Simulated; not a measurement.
The elements of this relaxed trial crystal are hidden behind letters.

```
lattice vectors (Å)
   3.9201    0.0000    0.0000
  -1.9601    3.3949    0.0000
   0.0000    0.0000   12.9608
fractional positions
X 0.3333 0.6667 0.5027
X 0.6667 0.3333 0.2620
X 0.6667 0.3333 0.7428
Z 0.3333 0.6667 0.0064
Q 0.3333 0.6667 0.2032
Q 0.3333 0.6667 0.6848
Q 0.6667 0.3333 0.4440
Q 0.6667 0.3333 0.9242
```

Theory: DFT PBE, scalar-relativistic, plane waves, PAW. Plane waves to 420 eV, a 12×12×2 mesh through Γ for the 8-atom cell and 0.02 eV Gaussian smearing; no spin polarisation.

```
Space group                                : P3m1 (No. 156)
Conventional cell                          : a = 3.920 Å, c = 12.961 Å
Volume per atom                            : 21.56 Å³
Density                                    : 4.21 g/cm³
Energy over the elements                   : −0.757 eV/atom
Gap on the 12×12×2 mesh of the 8-atom cell : 1.53 eV
```

Energies are uncorrected and count from the elements' standard states at the same level.

Q: X is a d-block element of period 4, Z is a d-block element of period 5 and Q is a p-block element of period 3. Which elements are they?

A: X = Zn, Z = Cd, Q = S, so the formula is Zn3CdS4. Density times volume gives a mean mass of 4.21 × 21.56/1.6605 = 54.7 u per atom, and this set has 54.6 u. Zn on its first site has 4 S at 2.36–2.39 Å; Cd has 4 S at 2.50–2.55 Å; S on its first site is surrounded by 3 Zn at 2.39 Å and 1 Cd at 2.55 Å; 5 more sites not described. Other sets within the hints have nearly the same mass, so mass alone doesn't settle it; this one was computed.

Kohn–Sham gaps at this level usually fall short of measured ones. Symmetry constrained the relaxation, so the result can be a saddle point. Another cell of Zn3CdS4 relaxed alike, in Pmm2, lies 13 meV/atom lower, so this cell isn't the stable form at this level.

Wall-clock times with 8 atoms in the input, where recorded: PBE single point, 11 s; PBE cell relaxation (3 runs), 75 s to 4 min each. They ran on one thread of Arm Neoverse V1. Launch command: `dft run input.yaml --threads 1 --pin off --max-ram 2560MiB --backend cpu --events-out ev --progress --plain --runs-dir out`. The times give a sense of scale, and aren't a controlled comparison. The hosts were shared, so the times are rough. The program was a development build.
